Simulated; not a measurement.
**CuO: relaxation of cell and atoms with r2SCAN**

The system is CuO.

```
Cu O
1.0
     2.83633    0.00000    0.00000
    -1.41816    2.45633    0.00000
     0.00000    0.00000    2.76811
Cu O
1 1
Direct
  0.00000 0.00000 0.00000
  0.66667 0.33333 0.50000
```

Measurements of this composition are mostly on another form, of space group No. 15.

```
Program             : unnamed code
Task                : relaxation of cell and atoms
Functional          : r2SCAN
Potentials or basis : built-in PAW
Cutoff              : 500 eV (not typed: the program's choice for these potentials)
k mesh              : 11 × 11 × 10
Occupations         : fermi-dirac, width 0.05 eV
Spin                : no spin polarisation
```

The relaxed volume is 9.30 Å³/atom, the relaxed cell is a = 2.843 Å, b = 2.843 Å, c = 2.656 Å, α = 90.00°, β = 90.00°, γ = 120.00° and the space group after relaxing (to 0.05 Å) is P-6m2 (No. 187). The energy gained by relaxing is 20.4 meV/atom, the ionic steps are 7 and the pressure after relaxing is 0.0 GPa. The band gap on the k mesh is none (metal or under the smearing width).

Step by step:
| step | energy change (eV) | largest force (eV/Å) | volume (Å³) |
| --- | --- | --- | --- |
| 1 | 0.0000 | 0.0000 | 19.29 |
| 2 | -0.0353 | 0.0000 | 18.98 |
| 3 | -0.0414 | 0.0000 | 18.54 |
| 4 | -0.0415 | 0.0000 | 18.60 |
| 5 | -0.0407 | 0.0000 | 18.60 |
| 6 | -0.0407 | 0.0000 | 18.60 |
| 7 | -0.0407 | 0.0000 | 18.60 |

Final structure:
```xyz
2
Lattice="2.8434 0.0000 0.0000 -1.4217 2.4625 0.0000 0.0000 0.0000 2.6561" Properties=species:S:1:pos:R:3 pbc="T T T"
Cu    0.0000    0.0000    0.0000
O     1.4217    0.8208    1.3281
```

Levels at points of the mesh, in eV from the Fermi level:
```
            k point  band 9  band 10  band 11  band 12  band 13  band 14  band 15  band 16  band 17
 (0.00, 0.00, 0.00)   -2.57    -1.77    -1.77    -0.18    -0.18     1.72    16.51    16.98    16.98
(0.00, 0.00, -0.50)   -2.34    -2.34    -1.53    -0.26    -0.26     8.23     8.24    21.93    21.93
```

Run time: 28 s on 2 threads of Arm Neoverse V2, with other jobs on the host, peak memory 0.4 GiB.

Caveat: the plane-wave basis is chosen anew once the cell has moved, so the energies of steps on either side of that aren't comparable; an odd number of electrons without spin polarisation forces a metal; a magnetic or distorted state may lie lower; the run has no spin polarisation; semilocal functionals often make such compounds metallic where correlation or magnetic order opens a gap, which also shifts bond lengths; the PAW data sets come from PBE, with cores solved anew for the run's functional, which leaves a small shift of forces and pressure. With open d or f shells a metallic result of r2SCAN can be an artefact of self-interaction; +U or a hybrid may open a gap.
